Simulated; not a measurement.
Computed with DFT PBE, scalar-relativistic, plane waves, PAW. All cells share a 420 eV cutoff and Γ-centred k meshes spaced at most about 0.3 Å⁻¹ (about 0.25 or finer for metals, 2π included). No spin polarisation.

Temperature and zero-point effects are left out.

Compare these two cells of Sn3Te, each relaxed at this level.

A.

```xyz
4
Lattice="-2.2961 2.2961 5.5013 2.2961 -2.2961 5.5013 2.2961 2.2961 -5.5013" Properties=species:S:1:pos:R:3 pbc="T T T"
Sn    0.0000    2.2961    2.7506
Sn    2.2961    0.0000    2.7506
Sn    0.0000    0.0000    5.5013
Te    0.0000    0.0000    0.0000
```

B.

```xyz
4
Lattice="3.8267 0.0000 0.0000 0.0000 3.8267 0.0000 0.0000 0.0000 7.7089" Properties=species:S:1:pos:R:3 pbc="T T T"
Sn    1.9134    1.9134    5.8096
Sn    0.0000    0.0000    3.8544
Sn    1.9134    1.9134    1.8993
Te    0.0000    0.0000    0.0000
```

Question: Which form is favoured at zero pressure, and by what margin per atom?

Answer: B is lower, by 15 meV/atom. A has the TiAl3 (D0_22) type, space group I4/mmm (No. 139), 29.0 Å³/atom and no gap on its mesh; B has Sn and Te ordered on bcc sites, space group P4/mmm (No. 123), 28.2 Å³/atom and no gap. Counting Sn atoms around Te (those within 1.25 times the shortest such distance or 1.15 times the sum of covalent radii, 1.27 where that leaves under three; a plus sign parts nearer from farther groups; the shortest distance is added where it exceeds 1.18 times the sum of covalent radii), A has Te 4+8 and B has Te 8+2 from 3.3 Å. Even the lower one lies +0.04 eV/atom against the reference forms of the elements (uncorrected), so neither is stable at this level. In A, Sn on a site of symmetry -4m2 is surrounded by 4 Sn at 3.25 Å, 4 Sn at 3.58 Å and 4 Te at 3.58 Å; Sn on a site of symmetry 4/mmm is surrounded by 4 Te at 3.25 Å and 8 Sn at 3.58 Å; Te has 4 Sn at 3.25 Å and 8 Sn at 3.58 Å. In B, Sn on a site of symmetry 4mm has 4 Te at 3.31 Å, 4 Sn at 3.34 Å and 6 Sn at 3.80–3.91 Å; Sn on a site of symmetry 4/mmm has 8 Sn at 3.34 Å, 4 Sn at 3.83 Å and 2 Te at 3.85 Å; Te has 8 Sn at 3.31 Å, 4 Te at 3.83 Å and 2 Sn at 3.85 Å. Origin: A, reached from a Materials Project cell; B, invented. The lowest form computed isn't among them: it has space group Im-3m (No. 229), 30.6 Å³/atom and lies 118 meV/atom below the best shown.

The k mesh leaves some 4 meV/atom of noise in the energy of each metallic cell. These runs have no spin–orbit coupling, which can matter for Te. Cells relaxed within their symmetry can be saddle points. Some types were kept out of the candidates beforehand, so the set may lack a known form.
